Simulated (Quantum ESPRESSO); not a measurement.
The system is CuO.

```
Cu O
1.0
     2.55255    0.00000    0.00000
     0.00000    2.55255    0.00000
     0.00000    0.00000    2.55255
Cu O
1 1
Direct
  0.00000 0.00000 0.00000
  0.50000 0.50000 0.50000
```

Measurements of this composition are mostly on another form, of space group No. 15.

Base run:

| Quantity | Value |
| --- | --- |
| Program | Quantum ESPRESSO 7.5 |
| Functional | LDA |
| Potentials or basis | GBRV 1.5 LDA |
| Cutoff | 762 eV |
| Density cutoff | 6095 eV |
| k mesh | 10 × 10 × 10 |
| Occupations | fermi-dirac, width 0.05 eV |
| Spin | no spin polarisation |

Its results: band gap on the k mesh none (metal or under the smearing width); pressure 2.0 GPa.

Problem. The run is repeated on the same cell with these changes: functional from LDA to PBEsol; potentials or basis from GBRV 1.5 LDA to GBRV 1.5 PBEsol. What comes out?

Solution. Band gap on the k mesh none (metal or under the smearing width); pressure 10.3 GPa.

Caveats: an odd number of electrons without spin polarisation forces a metal; a magnetic or distorted state may lie lower; the run has no spin polarisation; semilocal functionals often make such compounds metallic where correlation or magnetic order opens a gap, which also shifts bond lengths.

Wall time of the runs with 2 atoms in the input: LDA band structure, 20 s; PBEsol band structure, 22 s. They ran on one thread of Arm Neoverse V2. Each time covers all that its run computed. The hosts were shared with other jobs.
